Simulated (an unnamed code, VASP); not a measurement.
Given: the input of a run of the unnamed code on CoO.

The input input.yaml:

```yaml
crystal:
  lattice:
    - [0.0, 2.2957989903, 2.2957989903]
    - [2.2957989903, 0.0, 2.2957989903]
    - [2.2957989903, 2.2957989903, 0.0]
  atoms:
    - { symbol: Co, position: [0.0, 0.0, 0.0], spin: 2.0 }
    - { symbol: O, position: [0.25, 0.25, 0.25] }
hamiltonian:
  xc: pbe
  pseudopotentials: { kind: paw }
magnetization:
  spin_polarized: true
kpoints:
  mp_grid: { grid: [10, 10, 10] }
scf:
  occupations: { method: fermi_dirac, width: 0.05 }
output:
  forces: true
  stress: true
  eigenvalues: true
```

Potentials or basis: unnamed-code PAW.

Launch:

```sh
$ dft run input.yaml --threads 1 --pin off --max-ram 3584MiB --backend cpu --events-out ev --progress --plain --runs-dir out
```

**Question.** Translate it to VASP 6.6.1. Potentials there: VASP PAW PBE potentials, release 64 (Co, O).

**Answer.** As run (the cutoff follows the program's own potentials):

Contents of INCAR:

```
ALGO = Normal ; EDIFF = 1E-7
ENCUT = 520 ; GGA = PE
ISIF = 2 ; ISMEAR = -1
ISPIN = 2 ; LASPH = T
LCHARG = T ; LELF = T
LMAXMIX = 4 ; LORBIT = 11
LREAL = F ; LVHAR = T
LWAVE = F ; MAGMOM = 2 0
NBANDS = 18 ; NELM = 150
PREC = Accurate ; SIGMA = 0.05
```

Contents of KPOINTS:

```
k-points
0
Gamma
  10 10 10
```

File POSCAR:

```
CoO
1.0
    0.0000000000      2.2957989903      2.2957989903
    2.2957989903      0.0000000000      2.2957989903
    2.2957989903      2.2957989903      0.0000000000
Co O
1 1
Direct
    0.0000000000      0.0000000000      0.0000000000
    0.2500000000      0.2500000000      0.2500000000
```

Potentials or basis: VASP PAW PBE potentials, release 64 (Co, O).

Launch:

```bash
$ cat potpaw_PBE.64/Co/POTCAR potpaw_PBE.64/O/POTCAR > POTCAR
$ mpirun -np 1 vasp_std > vasp.out
```

Both were run:

|  | VASP | unnamed code | unnamed code less VASP |
| --- | --- | --- | --- |
| gap on the k mesh at the Fermi level (eV) | none | none | - |
| pressure (GPa) | -6.8 | -6.7 | +0.10 |
| net moment per atom (μB) | 1.45 | 1.46 | +0.007 |
| size of the moment on the site where the two differ most (μB) | 2.49 | 2.35 | -0.136 |

Site moments also hang on the region over which each program counts them. A gap of «none» marks a metal or a gap that the smearing closes. The functional is the same, so the differences come from potentials, cutoffs and numerics. The two sets of potentials don't hold the same shells in valence.

Caveats: a cell with one magnetic atom can't hold antiferromagnetic order, which such compounds often take; semilocal functionals often make such compounds metallic where correlation or magnetic order opens a gap, which also shifts bond lengths; the pressure holds a Pulay correction of +0.6 GPa for the finite cutoff (unnamed code).

How long it took:

- unnamed code: 3.7 s of wall time on 1 thread of an Intel Xeon at 2.3 GHz, started by `dft run input.yaml --threads 1 --pin off --max-ram 3584MiB --backend cpu --events-out ev --progress --plain --runs-dir out`.

Each time is that of a single run on a host shared with other jobs, which can slow it. A run may also have computed things that aren't shown. The unnamed code was a development build. These times show the scale of the cost.
